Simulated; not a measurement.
## Kick test of a cell of ZrTiN2

The cell was found from a structure generator's guess, not taken from experiment.

Computed with DFT PBE, scalar-relativistic, plane waves, PAW. Cutoff 420 eV; k points 14×14×10 on the computed 4-atom cell (Γ-centred); Gaussian smearing, width 0.10 eV; no spin polarisation.

The cell below (4 atoms, space group P4/mmm (No. 123)) is relaxed within its symmetry.

```
CELL_PARAMETERS angstrom
3.15066 0.00000 0.00000
0.00000 3.15066 0.00000
0.00000 0.00000 4.43502
ATOMIC_POSITIONS crystal
Zr 0.00000 0.00000 0.00000
Ti 0.50000 0.50000 0.50000
N 0.00000 0.00000 0.50000
N 0.50000 0.50000 0.00000
```

For the test a repeat of it with 8 atoms (edges 3.15, 4.44, 6.30 Å) was strained at random (σ = 1.5 % a component), the atoms were moved at random (σ = 0.10 Å), and all was relaxed again on a coarse 8×6×4 mesh (in the run’s order of axes) with 0.20 eV smearing, with no symmetry imposed.

Task: Is the structure stable against such a distortion?

Result: It returns, within 1 meV/atom of the unmoved cell on that mesh and with the same symmetry when read at 0.1 Å. No instability shows in this cell; modes of other wave vectors, which need another repeat, aren't tested.

Wall time of the runs, where recorded: PBE single point (8 atoms), 3.7 s; PBE cell relaxation (2 runs, 4 to 8 atoms), 20 to 87 s each. They ran on one thread of AMD EPYC 9R45 (Zen 5). Each time covers all that its run computed. The hosts were shared, so the times are rough. The program was a development build.
